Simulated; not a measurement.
The calculation used DFT PBE, scalar-relativistic, plane waves, PAW. All cells share a 420 eV cutoff and Γ-centred k meshes spaced about 0.3 Å⁻¹ or finer (0.25 for metals, 2π included). No spin polarisation.

Relaxed structures of Zn2Sb3O2, with energies over the first row. Coordination counts Sb or Zn atoms around O (for each partner element, those within 1.25 times its shortest distance or 1.15 times the sum of covalent radii, where it is the nearest in units of that sum or under 1.3; a plus sign parts groups by distance over the sum of covalent radii).

```
#    form                               sites  V (Å³/atom)  coordination  ΔE (meV/atom)
1    P4mm  Zn 1a, 1b; Sb 1b, 1b, 1b; O 1a, 1b         19.1           O 5              0
2  I4/mmm              Zn 4e; Sb 4e, 2b; O 4d         22.7           O 4            107
```

A further structure, relaxed alike:

```cif
data_structure
_symmetry_space_group_name_H-M 'P 1'
_symmetry_Int_Tables_number 1
_cell_length_a 3.3464
_cell_length_b 3.3464
_cell_length_c 14.6576
_cell_angle_alpha 90.000
_cell_angle_beta 90.000
_cell_angle_gamma 120.000
_cell_volume 142.15
loop_
_atom_site_label
_atom_site_type_symbol
_atom_site_fract_x
_atom_site_fract_y
_atom_site_fract_z
_atom_site_occupancy
Zn1 Zn 0.33333 0.66667 0.57991 1
Zn2 Zn 0.66667 0.33333 0.42009 1
Sb1 Sb 0.66667 0.33333 0.18644 1
Sb2 Sb 0.33333 0.66667 0.81356 1
Sb3 Sb 0.00000 0.00000 0.00000 1
O1 O 0.66667 0.33333 0.58099 1
O2 O 0.33333 0.66667 0.41901 1
```

Problem. Place it among the others.

Solution. It falls between rows 1 and 2, 33 meV/atom above row 1, with space group P-3m1 (No. 164) and 20.3 Å³/atom. Counting Sb or Zn atoms around O, this cell has O 3+1 and row 1 has O 5. Row 1 holds Sb–Sb nets (shortest 3.02 Å); in this cell the shortest Sb–Sb distance is 3.35 Å, near bonding range too. Zn has 3 O at 1.93 Å, 1 O at 2.36 Å, 3 Zn at 3.04 Å, 6 Zn at 3.35 Å and 1 Sb at 3.42 Å; Sb on a site of symmetry 3m is surrounded by 9 Sb at 3.35 Å, 1 Zn at 3.42 Å and 3 O at 3.92 Å; Sb on a site of symmetry -3m is surrounded by 12 Sb at 3.35 Å; O is surrounded by 3 Zn at 1.93 Å, 1 Zn at 2.36 Å, 3 O at 3.06 Å, 6 O at 3.35 Å, 3 Zn at 3.86 Å, 3 Sb at 3.92 Å and 6 Zn at 4.09 Å.

Weakly bound directions are ill-defined at this level, which has no dispersion term (P4mm, P-3m1), and this can change margins and order among such cells. These runs have no spin–orbit coupling, which can matter for Sb. In P4mm, P-3m1, I4/mmm an odd number of electrons in the primitive cell allows no gap without spin; a larger cell or a magnetic state could open one. With atoms moved at random, the further cell (by 107 meV/atom) fell into a lower structure. Row 1 and row 2 had no clear such test and can be saddle points.

Timing: 3 of the runs behind this (PBE cell relaxation; inputs of 7 atoms) took 4.1 to 6.3 min of wall time each, on one thread of Arm Neoverse V2. Launch command: `dft run input.yaml --threads 1 --pin off --max-ram 2560MiB --backend cpu --events-out ev --progress --plain --runs-dir out`. The hosts were shared with other jobs. The program was a development build.
